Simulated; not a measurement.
Theory: DFT PBE, scalar-relativistic, plane waves, PAW. All cells share a 420 eV cutoff and Γ-centred k meshes spaced about 0.3 Å⁻¹ or finer (0.25 for metals, 2π included). No spin polarisation in the final relaxations.

Temperature and zero-point effects are left out. All come from trial cells, and lower structures may exist.

Problem. Order these relaxed structures of SrMgTa3Sb by energy, lowest first, with the energy over the lowest of them.
A.

```
CELL_PARAMETERS angstrom
5.68382 0.00000 0.00000
-2.84191 4.92233 0.00000
0.00000 0.00000 5.00561
ATOMIC_POSITIONS crystal
Sr 0.00000 0.00000 0.00000
Mg 0.66667 0.33333 0.00000
Ta 0.50192 0.00385 0.50000
Ta 0.99615 0.49808 0.50000
Ta 0.50192 0.49808 0.50000
Sb 0.33333 0.66667 0.00000
```

B.

```
CELL_PARAMETERS angstrom
5.75038 0.00000 0.00000
0.00000 4.67492 0.00000
-2.60559 0.00000 5.42536
ATOMIC_POSITIONS crystal
Sr 0.00000 0.00000 0.50000
Mg 0.50000 0.50000 0.50000
Ta 0.34059 0.00000 0.12785
Ta 0.65941 0.00000 0.87215
Ta 0.50000 0.50000 0.00000
Sb 0.00000 0.50000 0.00000
```

C.

```
CELL_PARAMETERS angstrom
4.14924 0.00000 0.00000
0.00000 4.14924 0.00000
0.00000 0.00000 9.47588
ATOMIC_POSITIONS crystal
Sr 0.50000 0.50000 0.49645
Mg 0.50000 0.50000 0.90116
Ta 0.50000 0.00000 0.14073
Ta 0.00000 0.50000 0.14073
Ta 0.00000 0.00000 0.32710
Sb 0.00000 0.00000 0.89367
```

Solution. B (0 meV/atom), A (47 meV/atom), C (102 meV/atom). Forms: B P2/m; A P-6m2; C P4mm. Counting Mg, Sr or Ta atoms around Sb (for each partner element, those within 1.25 times its shortest distance or 1.15 times the sum of covalent radii, where it is the nearest in units of that sum or under 1.3; a plus sign parts groups by distance over the sum of covalent radii): B has Sb 6+6; A has Sb 9+3; C has Sb 8. Even the lowest lies +0.24 eV/atom against the elements.

Spin–orbit coupling, which can matter for Sb and Ta, is left out. With atoms moved at random, P-6m2 (by 12 meV/atom) fell into a lower structure; P2/m came back. Without a clear test, and held by symmetry: P4mm. Some structure types and database cells were kept out of the candidates from the start, so a known form may be missing.

Timing: 6 of the runs behind this (inputs of 6 atoms; 1 unconverged or failed) lasted 18 to 91 s of wall time each (median 45 s), on one thread of Intel Xeon 6975P-C (Granite Rapids). Launch command: `dft run input.yaml --threads 1 --pin off --max-ram 2560MiB --backend cpu --events-out ev --progress --plain --runs-dir out`. The hosts were shared, so the times are rough. The program was a development build.
